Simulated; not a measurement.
Below is a relaxed structure of Sn4Se3S. The cell was found from a structure generator's guess, not taken from experiment.

Method: DFT PBE, scalar-relativistic, plane waves, PAW. Cutoff 420 eV, Γ-centred mesh, Gaussian smearing, no spin polarisation.

```
Sn Se S
1.0
     8.51484    0.00000    0.00000
     0.00000    2.12590    5.98383
     0.00000   -2.12590    5.98383
Sn Se S
4 3 1
Direct
  0.00000 0.13100 0.13100
  0.50000 0.12974 0.12974
  0.74081 0.87236 0.87236
  0.25919 0.87236 0.87236
  0.00000 0.35982 0.35982
  0.74907 0.64381 0.64381
  0.25093 0.64381 0.64381
  0.50000 0.34709 0.34709
```

Formation energies are uncorrected and refer to the elements' standard structures at the same level. The references include grey tin.

Task: Find its symmetry and describe it.

Result: Amm2 (No. 38). Conventional cell: a = 8.515 Å, b = 4.252 Å, c = 11.968 Å. Sn on a site of symmetry mm2 is surrounded by 1 Se at 2.74 Å and 4 Se at 3.02 Å; around Sn on a second site of symmetry mm2 lie 1 S at 2.60 Å and 4 Se at 3.01 Å; around Se on a site of symmetry mm2 lie 1 Sn at 2.74 Å and 4 Sn at 3.07 Å; S is surrounded by 1 Sn at 2.60 Å and 4 Sn at 2.97 Å; 2 more sites not described.

Task: How far does it lie from the elements in energy?

Result: −0.425 eV/atom. Whether it is stable depends on the other phases of the system, which aren't compared here.

Task: Is it a metal?

Result: No, the gap on the 4×10×10 mesh is 0.44 eV.

The last run used a 4×10×10 mesh (in the run's order of axes) for its 8-atom cell and Gaussian smearing of 0.02 eV. Weakly bound directions are ill-defined at this level, which has no dispersion term. Kohn–Sham gaps at this level usually fall short of measured ones. The reference forms of S and Se are held partly by dispersion forces, which this level lacks. Symmetry constrained the relaxation, so the result can be a saddle point.

Wall-clock times with 8 atoms in the input, where recorded: PBE single point, 33 s; PBE cell relaxation (2 runs), 3.3 to 19 min each. They ran on one thread of Intel Xeon at 2.5 GHz (Skylake/Cascade Lake). Launch command: `dft run input.yaml --threads 1 --pin off --max-ram 2560MiB --backend cpu --events-out ev --progress --plain --runs-dir out`. The times give a sense of scale, and aren't a controlled comparison. The hosts were shared with other jobs. The program was a development build.
